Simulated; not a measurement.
## What strain does to Rb2IBr (ordering on rocksalt)

Rb2IBr as one 4-atom ordering (R-3m) on the rocksalt lattice, relaxed with r2SCAN. It is trigonal, R-3m (No. 166); a = 5.054 Å, c = 24.856 Å in the conventional setting, 45.81 Å³ an atom. Around Br lie 6 Rb at 3.50 Å; around I lie 6 Rb at 3.66 Å; around Rb lie 3 Br at 3.50 Å and 3 I at 3.66 Å.

The axes x, y and z are those of this cell:
```xyz
4
Lattice="2.5268 1.4588 8.2855 -2.5268 1.4588 8.2855 0.0000 -2.9176 8.2855" Properties=species:S:1:pos:R:3 pbc="T T T"
Br    2.5268    1.4588    8.2855
I     0.0000    0.0000   12.4282
Rb    0.0000    0.0000    6.3567
Rb    0.0000    0.0000   18.4998
```

Unstrained: PBE gives a direct gap of 3.793 eV at Γ. r2SCAN gives a direct gap of 4.366 eV at Γ. With HSE06 the gap is 4.797 eV and direct, at Γ. Meshes: PBE 6×6×6, r2SCAN 6×6×6, HSE06 4×4×4. Strains are changes of length per length. After each strain the atoms were relaxed again with r2SCAN within the symmetry that the strain leaves, so tilts or polar shifts that break it weren't tested; points keep the names that they have in the unstrained zone. Spin-unpolarised throughout. Whether this structure exists isn't addressed.

Changes of the least gap in eV (an overlap counts as a negative gap):

| strain | volume change (%) | space group | PBE | r2SCAN | HSE06 | energy rise, r2SCAN (meV/atom) |
| --- | --- | --- | --- | --- | --- | --- |
| uniaxial +3.88 % along x | +3.9 | C2/m | -0.085 | -0.088 | – | 3.8 |

Uniaxial +3.88 % along x, other directions held. r2SCAN: the gap goes from 4.366 to 4.278 eV (-0.088 eV); with r2SCAN the top three valence levels at Γ, grouped 2+1 from the top over 245 meV, become 1+1+1 over 223 meV. Stress change with r2SCAN, compression positive: xx -0.71, yy -0.23, zz -0.33, yz -0.14 GPa.

No spin-orbit coupling is included; it can move band edges with weight on the heavy atoms by tenths of an eV.

The splittings at Γ are without spin-orbit coupling, which regroups them where it is of like size or larger.

Wall-clock times with 4 atoms in the input: PBE band structure, 14 s on 2 threads; PBE single point, 18 s on 4 threads; r2SCAN single point (2 runs), 19 to 33 s each on 2 to 4 threads; PBE relaxation, 46 s on 2 threads; r2SCAN relaxation, 78 s on 2 threads; HSE06 single point, 15 min on 2 threads. They ran on Intel Xeon at 2.7 GHz (where recorded). Launch command of the longest: `dft run input.yaml --threads 2 --pin off --max-ram 2211MiB --backend cpu --events-out ev --progress --plain --runs-dir out`. This isn't a like-for-like benchmark. Some hosts were shared, so the times are rough. The program was a development build.
